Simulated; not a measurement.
**Structure search for HfGe3W2**

Level of theory: DFT PBE, scalar-relativistic, plane waves, PAW. All cells share a 420 eV cutoff and Γ-centred k meshes spaced at most about 0.3 Å⁻¹ (about 0.25 or finer for metals, 2π included). No spin polarisation.

The zero of energy is the elements' standard structures at the same level; no fitted shifts are applied.

Temperature and zero-point effects are left out. Larger cells and other orderings weren't all tried, so the list isn't exhaustive. Spin–orbit coupling, which can matter for Hf and W, is left out.

Invented guesses were relaxed alike, and ends that match in structure were merged. ΔE counts from the first row. Coordination counts Ge atoms around Hf and W (those within 1.25 times the shortest such distance or 1.15 times the sum of covalent radii, 1.27 where that leaves under three; a plus sign parts nearer from farther groups; the shortest distance is added where it exceeds 1.18 times the sum of covalent radii; a slash parts the counts of unlike sites). The ends were matched against large subsets of the Crystallography Open Database and the Materials Project, so a missing match doesn't prove that a structure is unreported.

```
#           reached from  type and space group  atoms  Å³/atom            coordination  ΔE (meV/atom)  gap on mesh (eV)  in databases
1   LaNi3Rh2 type (Cmmm)         Cmmm (No. 65)      6     17.6             Hf 6+4, W 6              0              0.00      no match
2  HfCo3B2 type (P6/mmm)      P6/mmm (No. 191)      6     17.5              Hf 12, W 6             39              0.00      no match
3    SrCu2O3 type (Cmmm)         Cmmm (No. 65)      6     18.2               Hf 8, W 4            267              0.00      no match
4            random cell      P4/mmm (No. 123)      6     22.4  Hf 8 from 3.6 Å, W 2/4            917              0.00      no match
5            random cell      P4/mmm (No. 123)      6     29.5             Hf 2, W 2+4           1183              0.00      no match
```

The lowest: Space group Cmmm (No. 65), orthorhombic, a = 5.253 Å, b = 9.114 Å, c = 4.423 Å. Around Hf lie 6 Ge at 2.99–3.06 Å, 4 Ge at 3.43 Å and 8 W at 3.44 Å; Ge on a site of symmetry m2m has 4 W at 2.67 Å, 2 Ge at 2.71 Å, 3 Ge at 2.99–3.14 Å and 3 Hf at 2.99–3.06 Å; around Ge on a site of symmetry mmm lie 4 W at 2.63 Å, 4 Ge at 2.71 Å and 4 Hf at 3.43 Å; around W lie 2 W at 2.63 Å, 6 Ge at 2.63–2.67 Å and 4 Hf at 3.44 Å. Its energy over the elements is +0.24 eV/atom. A positive value: parting into the elements would lower its energy. An observed structure of this formula, if there is one, may be missing.

```cif
data_structure
_symmetry_space_group_name_H-M 'Cmmm'
_symmetry_Int_Tables_number 65
_cell_length_a 5.2534
_cell_length_b 9.1142
_cell_length_c 4.4229
_cell_angle_alpha 90.000
_cell_angle_beta 90.000
_cell_angle_gamma 90.000
_cell_volume 211.77
loop_
_atom_site_label
_atom_site_type_symbol
_atom_site_symmetry_multiplicity
_atom_site_Wyckoff_symbol
_atom_site_fract_x
_atom_site_fract_y
_atom_site_fract_z
_atom_site_occupancy
Hf1 Hf 2 b 0.50000 0.00000 0.00000 1
Ge1 Ge 4 i 0.50000 0.32779 0.00000 1
Ge2 Ge 2 d 0.00000 0.00000 0.50000 1
W1 W 4 f 0.25000 0.25000 0.50000 1
```

The second: Space group P6/mmm (No. 191), hexagonal, a = 5.342 Å, c = 4.247 Å. Around Hf lie 6 W at 3.08 Å and 12 Ge at 3.41 Å; around Ge lie 4 W at 2.62 Å, 4 Ge at 2.67 Å and 4 Hf at 3.41 Å; W is surrounded by 6 Ge at 2.62 Å, 3 W at 3.08 Å and 3 Hf at 3.08 Å. Counting Ge atoms around Hf and W, the first has Hf 6+4, W 6 and the second has Hf 12, W 6. Cells relaxed within their symmetry can be saddle points.

```
Hf Ge W
1.0
     5.34208    0.00000    0.00000
    -2.67104    4.62638    0.00000
     0.00000    0.00000    4.24699
Hf Ge W
1 3 2
Cartesian
  0.0000 0.0000 0.0000
  2.6710 0.0000 2.1235
  1.3355 2.3132 2.1235
  -1.3355 2.3132 2.1235
  0.0000 3.0843 0.0000
  2.6710 1.5421 0.0000
```

Some candidate types were left out of the draw beforehand, so a known form may be missing.
